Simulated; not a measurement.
# MoF3: reading a single point

```
Mo F
1.0
     4.01501    0.00000    0.00000
     0.00000    4.01501    0.00000
     0.00000    0.00000    4.01501
Mo F
1 3
Cartesian
  0.0000 0.0000 0.0000
  2.0075 0.0000 0.0000
  0.0000 2.0075 0.0000
  0.0000 0.0000 2.0075
```

Level: PBE, with U_eff = 3.09 eV on Mo d (all-electron-ortho-atomic projectors), collinear spin; 420 eV; 6×6×6 Γ-centred mesh; fermi-dirac occupations (width 0.0395 eV); the program, fixed geometry.

Magnetic state (reached from a saved solution, and it need not be the lowest): Mo1 up.

(1) Give the Bader charges.

(2) Give the spin moments.

(3) Which orbitals make up the band edges?

(4) Is there a gap, and of what kind?

(5) What does the stress say?

(6) What do density and ELF say about some of the short contacts?

Origin: a known structure type with other elements, at an estimated volume, so it need not be a known compound. Caveats: atoms or cell far from equilibrium.

Results:

(1) Bader charges in e: Mo +2.19, F -0.73. In the mean Mo gives up most and F takes most.

(2) Mo1 +2.58 μB of spin moment in Bader basins; net size 3.00 μB a cell.

(3) Within 0.7 eV of the edges, the states project mainly on Mo d (62 %) and F p (34 %) below the gap and on Mo d (89 %) above it.

(4) The gap is 2.06 eV, indirect or between spins (the least direct gap found is 3.01 eV). A semilocal functional usually gives too small a gap.

(5) The pressure is 11.9 GPa (compression positive), so with the atoms held at these fractions the cell would first expand.

(6) Mo–F at 2.01 Å: least valence density 0.63 e/Å³ and ELF 0.12 there. These are pseudo-fields; inside the PAW spheres they differ from the all-electron ones.

Timing: the run behind this (4 atoms in its input) needed 25 s of wall time on one thread (processor not recorded). The program was a development build.
